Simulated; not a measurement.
Which of these structures of NbTe2 lies lowest?

Method: DFT, PBE, all-electron LAPW, scalar-relativistic.

Each cell is taken as listed (from a database or a relaxation; residual pressures are under 0.6 GPa and forces under 0.08 eV/Å), on meshes of about 0.2 Å⁻¹ spacing; energies are extrapolated to zero smearing, with no zero-point or thermal terms. Other structures, the observed one among them, may be missing from this set and lie lower. No run is spin-polarised.

Spin polarisation is left out, and whether a magnetic state lies lower isn't shown here.

Spin–orbit coupling is left out, though it moves levels of the heavy atoms by tenths of an eV or more.

(1) Order the structures by energy per atom, lowest first, and give the differences.
A.
```
Nb Te
1.0
     0.00000    3.43288    3.43288
     3.43288    0.00000    3.43288
     3.43288    3.43288    0.00000
Nb Te
1 2
Direct
  0.00000 0.00000 0.00000
  0.25000 0.25000 0.25000
  0.75000 0.75000 0.75000
```
(fluorite type, relaxed by us; 9×9×9 mesh on the primitive cell, smearing 0.03 eV, P = 0.0 GPa)
B.
```cif
data_structure
_symmetry_space_group_name_H-M 'P-3m1'
_symmetry_Int_Tables_number 164
_cell_length_a 3.6829
_cell_length_b 3.6829
_cell_length_c 7.3952
_cell_angle_alpha 90.000
_cell_angle_beta 90.000
_cell_angle_gamma 120.000
_cell_volume 86.87
loop_
_atom_site_label
_atom_site_type_symbol
_atom_site_symmetry_multiplicity
_atom_site_Wyckoff_symbol
_atom_site_fract_x
_atom_site_fract_y
_atom_site_fract_z
_atom_site_occupancy
Nb1 Nb 1 a 0.00000 0.00000 0.00000 1
Te1 Te 2 d 0.33333 0.66667 0.24930 1
```
(CdI2 type, relaxed by us; 12×12×7 mesh on the primitive cell, smearing 0.03 eV, P = 0.0 GPa)

Answers

(1) B (0 meV/atom), A (466 meV/atom).

Timing: of two timed runs behind this (inputs of 3 atoms), the shorter needed 54 s of wall time and the longer 1.9 min, on one thread of Intel Xeon Platinum 8488C (Sapphire Rapids), where recorded. Launch command: `dft run input.yaml --threads 1 --pin off --max-ram 3072MiB --backend cpu --events-out ev --progress --plain --runs-dir out`. Some hosts were shared, so the times are rough. The program was a development build.
